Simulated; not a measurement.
## Polymorphs and borrowed structures of RbZnBr3

RbZnBr3 was placed in 6 structures, borrowed from other compounds or built from prototypes, and relaxed with PBEsol and then r2SCAN+rVV10, symmetry kept. Energies are static, from a final single point; gaps are the least over its mesh and special points. Computed values alone, no measurements; non-magnetic cells, some hypothetical.

```csv
start,ends in,volume (Å³/atom),"energy, r2SCAN+rVV10 (meV/atom)","gap, r2SCAN+rVV10 (eV)",shaken (PBEsol)
cubic perovskite,Pm-3m,28.24,2,0.81,falls 11 meV
NaNbO3 type (No. 148),R-3,31.68,49,3.77,not tested
KZnF3 type (No. 221),Pm-3m,28.24,2,0.81,falls 55 meV
BiSbTe3 type (No. 160),R3m,28.69,265,0.92,not tested
NaNbO3 type (No. 161),R-3c,28.18,0,1.19,not tested
NaFeF3 type (No. 63),Cmcm,27.77,0,2.66,not tested
```
Energies count from the lowest cell; the last column tells what a randomly displaced small cell does when relaxed without symmetry, which tests only the distortions that fit it.

The two lowest cells, from NaNbO3 type (No. 161) and NaFeF3 type (No. 63), differ by 0 meV an atom, too little for a functional to decide. With PBEsol alone and the shaken cells counted, the lowest of the cells computed is the shaken one from KZnF3 type (No. 221) (Pm), about 51 meV an atom below the lowest symmetric cell, that from NaNbO3 type (No. 161). Other structures, not tried here, could lie lower.

The start from cubic perovskite relaxes into the same structure as KZnF3 type (No. 221). The cells shaken are PBEsol's, whose volumes can differ from those tabled by ten per cent. The falls are PBEsol's, in meV an atom on the shaken cell's own mesh; a cell that falls isn't a minimum, and its place in the table may change once it distorts.

The cells in order of energy (the first three):
- NaNbO3 type (No. 161): R-3c, 28.18 Å³ an atom. Around Rb lie 12 Br at 3.46–3.93 Å; around Zn lie 6 Br at 2.61 Å; around Br lie 2 Zn at 2.61 Å and 4 Rb at 3.46–3.93 Å.
- NaFeF3 type (No. 63): Cmcm, 27.77 Å³ an atom. Around Rb lie 8 Br at 3.41–3.42 Å; around Zn lie 6 Br at 2.64–2.65 Å; around Br lie 2 Zn at 2.65 Å and 2 Rb at 3.42 Å; around Br lie 2 Zn at 2.64 Å and 3 Rb at 3.41 Å.
- KZnF3 type (No. 221): Pm-3m, 28.24 Å³ an atom. Rb has 12 Br at 3.68 Å; Zn has 6 Br at 2.60 Å; Br has 2 Zn at 2.60 Å and 4 Rb at 3.68 Å.

The lowest symmetric cell:
```yaml
crystal:
  lattice:
    - [3.69128, 2.13116, 5.97115]
    - [-3.69128, 2.13116, 5.97115]
    - [0.00000, -4.26232, 5.97115]
  atoms:
    - { symbol: Rb, position: [0.74407, 0.74407, 0.74407] }
    - { symbol: Rb, position: [0.24407, 0.24407, 0.24407] }
    - { symbol: Zn, position: [0.99443, 0.99443, 0.99443] }
    - { symbol: Zn, position: [0.49443, 0.49443, 0.49443] }
    - { symbol: Br, position: [0.74404, 0.27626, 0.21271] }
    - { symbol: Br, position: [0.21271, 0.74404, 0.27626] }
    - { symbol: Br, position: [0.27626, 0.21271, 0.74404] }
    - { symbol: Br, position: [0.77626, 0.24404, 0.71271] }
    - { symbol: Br, position: [0.24404, 0.71271, 0.77626] }
    - { symbol: Br, position: [0.71271, 0.77626, 0.24404] }
```

The runs are scalar-relativistic, without spin-orbit coupling.

Wall-clock times with 5 to 10 atoms in the input: r2SCAN+rVV10 single point (6 runs), 6.6 to 52 s each; PBEsol relaxation (8 runs), 4.8 s to 8.4 min each; r2SCAN+rVV10 relaxation (6 runs), 12 s to 4.6 min each. They ran on 2 to 4 threads of various Arm Neoverse and Intel Xeon processors. Launch command of the longest: `dft run input.yaml --threads 2 --pin off --max-ram 2211MiB --backend cpu --events-out ev --progress --plain --runs-dir out`. This isn't a like-for-like benchmark. The hosts were shared, so the times are rough. The program was a development build.
